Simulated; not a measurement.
Theory: DFT PBE, scalar-relativistic, plane waves, PAW. Settings: cutoff 420 eV, Γ-centred meshes spaced at most about 0.3 Å⁻¹, and about 0.25 Å⁻¹ or finer for metals (2π included), Gaussian smearing. No spin polarisation.

These are static total energies at zero pressure.

Compare these two cells of Ta5Ti3, each relaxed at this level.

A.

```cif
data_structure
_symmetry_space_group_name_H-M 'P4/mmm'
_symmetry_Int_Tables_number 123
_cell_length_a 3.9621
_cell_length_b 3.9621
_cell_length_c 9.2158
_cell_angle_alpha 90.000
_cell_angle_beta 90.000
_cell_angle_gamma 90.000
_cell_volume 144.67
loop_
_atom_site_label
_atom_site_type_symbol
_atom_site_symmetry_multiplicity
_atom_site_Wyckoff_symbol
_atom_site_fract_x
_atom_site_fract_y
_atom_site_fract_z
_atom_site_occupancy
Ti1 Ti 1 b 0.00000 0.00000 0.50000 1
Ti2 Ti 1 c 0.50000 0.50000 0.00000 1
Ti3 Ti 1 d 0.50000 0.50000 0.50000 1
Ta1 Ta 4 i 0.00000 0.50000 0.25236 1
Ta2 Ta 1 a 0.00000 0.00000 0.00000 1
```

B.

```cif
data_structure
_symmetry_space_group_name_H-M 'Im-3m'
_symmetry_Int_Tables_number 229
_cell_length_a 6.5745
_cell_length_b 6.5745
_cell_length_c 6.5745
_cell_angle_alpha 90.000
_cell_angle_beta 90.000
_cell_angle_gamma 90.000
_cell_volume 284.18
loop_
_atom_site_label
_atom_site_type_symbol
_atom_site_symmetry_multiplicity
_atom_site_Wyckoff_symbol
_atom_site_fract_x
_atom_site_fract_y
_atom_site_fract_z
_atom_site_occupancy
Ti1 Ti 6 b 0.00000 0.50000 0.00000 1
Ta1 Ta 8 c 0.25000 0.25000 0.25000 1
Ta2 Ta 2 a 0.00000 0.00000 0.00000 1
```

Question: Which is lower in energy, and by how much?

Answer: B is lower, by 55 meV/atom. A has Ti and Ta ordered on fcc sites, space group P4/mmm (No. 123), 18.1 Å³/atom and no gap on its mesh; B has Ti and Ta ordered on bcc sites, space group Im-3m (No. 229), 17.8 Å³/atom and no gap. Counting all near atoms (those within 1.25 times the shortest distance at each site; a plus sign parts nearer from farther groups), A has Ta 12, Ti 12 and B has Ta 8+6, Ti 8+6. Even the lower one lies +0.08 eV/atom against the reference forms of the elements (uncorrected), so neither is stable at this level. Both come from invented guesses. The lowest form computed isn't among them: it has Ti and Ta ordered on bcc sites, space group Cmmm (No. 65), 17.9 Å³/atom and lies 27 meV/atom below the best shown.

Spin–orbit coupling, which can matter for Ta, is left out. Cells relaxed within their symmetry can be saddle points. Some structure types and database cells were kept out of the candidates from the start, so a known form may be missing.
